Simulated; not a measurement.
## From formation energies to a reaction energy: TiSi4Mo

Theory: DFT PBE, scalar-relativistic, plane waves, PAW. All cells share a 420 eV cutoff and Γ-centred k meshes spaced at most about 0.3 Å⁻¹ (about 0.25 or finer for metals, 2π included). No spin polarisation.

The zero of energy is the elements' standard structures at the same level; no fitted shifts are applied.

These are static total energies at zero pressure.

A trial structure of TiSi4Mo (reached from: Ti/Mo ordered on a cell of Si2Mo; relaxed: space group Cmmm (No. 65), a = 4.574 Å, b = 8.022 Å, c = 4.543 Å) has a formation energy of -0.441 eV/atom. At its composition the lowest mixture among the elements and 14 reference phases computed alike (others may be missing) consists of these:

| phase | source | ΔE_f (eV/atom) |
| --- | --- | --- |
| Si2Mo (I4/mmm) | COD | -0.494 |
| TiSi2 (Cmcm) | Materials Project | -0.566 |

Question: Write the balanced decomposition and find its energy per atom, per formula unit and per mole of formula units.

Answer: Balancing Ti, Si and Mo gives TiSi4Mo → Si2Mo + TiSi2. The left side holds 6 atoms, and the products take 3/6 (Si2Mo) and 3/6 (TiSi2) of them. The mixture therefore lies at 3/6 × (-0.494) + 3/6 × (-0.566) = -0.530 eV/atom. The reaction energy is -0.530 − (-0.441) = -0.089 eV/atom. Times 6 atoms that is -0.534 eV per TiSi4Mo, and times 96.485 it is -52 kJ per mole of TiSi4Mo. Decomposition is downhill, so the trial structure is unstable against this mixture.
